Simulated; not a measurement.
Crystal: BeTe.

```
CELL_PARAMETERS angstrom
1.78700 -4.79745 0.00000
1.78700 4.79745 0.00000
0.00000 0.00000 3.56915
ATOMIC_POSITIONS crystal
Be 0.50000 0.50000 0.50000
Te 0.00000 0.00000 0.00000
```

The cell was built by a generator and needn't be a form met in nature.

| Property | Result |
| --- | --- |
| Program | unnamed code |
| Task | relaxation of cell and atoms |
| Functional | HSEsol |
| Potentials or basis | built-in PAW |
| Cutoff | 420 eV (not typed: the program's choice for these potentials) |
| k mesh | 4 × 4 × 4 |
| Occupations | fermi-dirac, width 0.05 eV |
| Spin | no spin polarisation |

At the start: volume 30.60 Å³/atom.

Task: Where does the relaxation end?

Result: It ends after 10 steps and the volume is 24.65 Å³/atom (-19.4 %); space group Cmmm (No. 65, to 0.05 Å).

The path:
| step | energy change (eV) | largest force (eV/Å) | volume (Å³) |
| --- | --- | --- | --- |
| 1 | 0.0000 | 0.0000 | 61.20 |
| 2 | -0.0084 | 0.0000 | 58.57 |
| 3 | -0.0129 | 0.0000 | 58.59 |
| 4 | -0.0206 | 0.0000 | 56.96 |
| 5 | -0.0310 | 0.0000 | 54.09 |
| 6 | -0.0424 | 0.0000 | 50.66 |
| 7 | -0.0436 | 0.0000 | 49.92 |
| 8 | -0.0461 | 0.0000 | 49.30 |
| 9 | -0.0461 | 0.0000 | 49.31 |
| 10 | -0.0452 | 0.0000 | 49.31 |

Final structure:
```
Be Te
1.0
     1.77193   -3.96824    0.00000
     1.77193    3.96824    0.00000
     0.00000    0.00000    3.50632
Be Te
1 1
Direct
  0.50000 0.50000 0.50000
  0.00000 0.00000 0.00000
```

Caveat: the k mesh is coarse (spacing up to 0.47 Å⁻¹), so the values aren't converged, least of all with exact exchange; the volume moved by over 15 %; the plane-wave basis is chosen anew once the cell has moved, so the energies of steps on either side of that aren't comparable; the PAW data sets come from PBE, with cores solved anew for the run's functional, which leaves a small shift of forces and pressure.

Time and hardware: the HSEsol cell relaxation behind this (2 atoms in its input) took 63 s on one NVIDIA H100 GPU, with 2 threads of AMD EPYC 7R13 (Zen 3). The host was shared, so the time is rough. The program was a development build.
